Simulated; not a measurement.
A plane-wave DFT run (scalar-relativistic PAW potentials unless the input names others): input and command.

```yaml
crystal:
  lattice:
    - [4.8783384918, 0.0, 0.0]
    - [0.0, 4.8783384918, 0.0]
    - [0.0, 0.0, 4.8783384918]
  atoms:
    - { symbol: Pt, position: [0.0, 0.0, 0.0] }
    - { symbol: I, position: [0.0, 0.5, 0.5] }
    - { symbol: I, position: [0.5, 0.0, 0.5] }
    - { symbol: I, position: [0.5, 0.5, 0.0] }
basis:
  ecutwfc: 420
kpoints:
  mp_grid: { grid: [10, 10, 10] }
hamiltonian:
  xc: pbe
scf:
  occupations: { method: gaussian, width: 0.1 }
output:
  forces: true
  eigenvalues: true
  stress: true
accuracy: high
```

```bash
dft run input.yaml --threads 1 --pin off --max-ram 2560MiB --backend cpu --events-out ev --progress --plain --runs-dir out
```

Abridged log:
```
Basis set: ecut = 420 eV, 2301 PW (Γ), exchange–correlation on 80×80×80 points (8 copies of the dense FFT grid, shifted against one another)
Bands: 42, of which v1, the nominal top of the filled ones, is band 35 counted from 1 (34 counted from 0)
Symmetry: 48 space group operations
k-points: 56 of 1000
SCF iter   1: F=—  HF=-35057.444205 eV  |F-HF|=—  |Δ(HF+E_count)|=         —  Δρ=3.06e-3  dr2=1.11e-2  ethr=1.77e-3  ⟨swp⟩=8.6  Hψ=10392  notcnv=0  defer=41
SCF iter   2: F=—  HF=-35057.442862 eV  |F-HF|=—  |Δ(HF+E_count)|=   1.34e-3  Δρ=1.65e-3  dr2=3.37e-3  ethr=1.61e-5  ⟨swp⟩=2.0  Hψ=3088  notcnv=0  defer=43
SCF iter   3: F=—  HF=-35057.442222 eV  |F-HF|=—  |Δ(HF+E_count)|=   6.40e-4  Δρ=4.17e-4  dr2=4.43e-4  ethr=4.89e-6  ⟨swp⟩=2.0  Hψ=3065  notcnv=0  defer=43
SCF iter   4: F=—  HF=-35057.442202 eV  |F-HF|=—  |Δ(HF+E_count)|=   1.98e-5  Δρ=1.24e-4  dr2=3.38e-5  ethr=6.42e-7  ⟨swp⟩=1.3  Hψ=2304  notcnv=0  defer=43
SCF iter   5: F=—  HF=-35057.442190 eV  |F-HF|=—  |Δ(HF+E_count)|=   1.26e-5  Δρ=5.32e-5  dr2=6.83e-6  ethr=4.90e-8  ⟨swp⟩=2.1  Hψ=3295  notcnv=0  defer=43
SCF iter   6: F=—  HF=-35057.442190 eV  |F-HF|=—  |Δ(HF+E_count)|=   9.40e-8  Δρ=2.30e-5  dr2=9.32e-7  ethr=9.90e-9  ⟨swp⟩=2.2  Hψ=3099  notcnv=0  defer=43
SCF iter   7: F=—  HF=-35057.442190 eV  |F-HF|=—  |Δ(HF+E_count)|=   1.54e-7  Δρ=7.13e-6  dr2=1.05e-7  ethr=1.35e-9  ⟨swp⟩=2.1  Hψ=3125  notcnv=0  defer=43
SCF iter   8: F=-35057.442190 eV  HF=-35057.442190 eV  |F-HF|=1.32e-9  |Δ(HF+E_count)|=   3.86e-8  Δρ=2.42e-6  dr2=7.84e-9  ethr=1.45e-10  ⟨swp⟩=11.2  Hψ=10122  notcnv=0
SCF iter   9: F=—  HF=-35057.442190 eV  |F-HF|=—  |Δ(HF+E_count)|=  4.95e-10  Δρ=8.00e-7  dr2=1.34e-9  ethr=1.14e-11  ⟨swp⟩=2.0  Hψ=3120  notcnv=0
SCF iter  10: F=-35057.442190 eV  HF=-35057.442190 eV  |F-HF|=1.46e-11  |Δ(HF+E_count)|=  2.18e-11  Δρ=8.17e-8  dr2=7.10e-12  ethr=1.00e-12  ⟨swp⟩=3.8  Hψ=8397  notcnv=0
SCF 1 converged in 10 iterations: F = -35057.442190 eV  dr2 = 7.10e-12
SCF converged after 10 iterations
Free energy (F): -35057.442190 eV
Harris-Foulkes:  -35057.442190 eV  (|F-HF|=1.46e-11)
Internal energy: -35057.405332 eV  (E = F + TS)
E sigma→0 (E₀):  -35057.423761 eV
Entropy (-TS):   -0.036858 eV (-9.215 meV/atom)
Fermi energy:    10.303354 eV
--- Forces (eV/Å), atoms counted from 1 ---
  atom   1  Pt     0.00000000     0.00000000     0.00000000
  atom   2  I      0.00000000     0.00000000     0.00000000
  atom   3  I      0.00000000     0.00000000     0.00000000
  atom   4  I      0.00000000     0.00000000     0.00000000
--- Stress (GPa, compression-positive) ---
       -0.008341       0.000000       0.000000
        0.000000      -0.008341       0.000000
        0.000000       0.000000      -0.008341
  P = ⅓ Tr σ = -0.0083 GPa (-0.083 kbar)
```

Apart from outputs, empty bands and the relaxation, which only the reference makes, the input differs from a reference run on usual settings in accuracy: not typed → "high". The reference, at the same geometry, ended its own course with pressure -0.01 GPa, largest force 0.000 eV/Å, no gap on the mesh. This run converged in 10 SCF iterations with an energy at zero smearing within 0.01 meV/atom of the reference's, pressure -0.01 GPa, largest force 0.000 eV/Å, no gap on the mesh.

The run took 16 s on 1 thread of Arm Neoverse V2, with other jobs on the host, peak memory 0.49 GiB.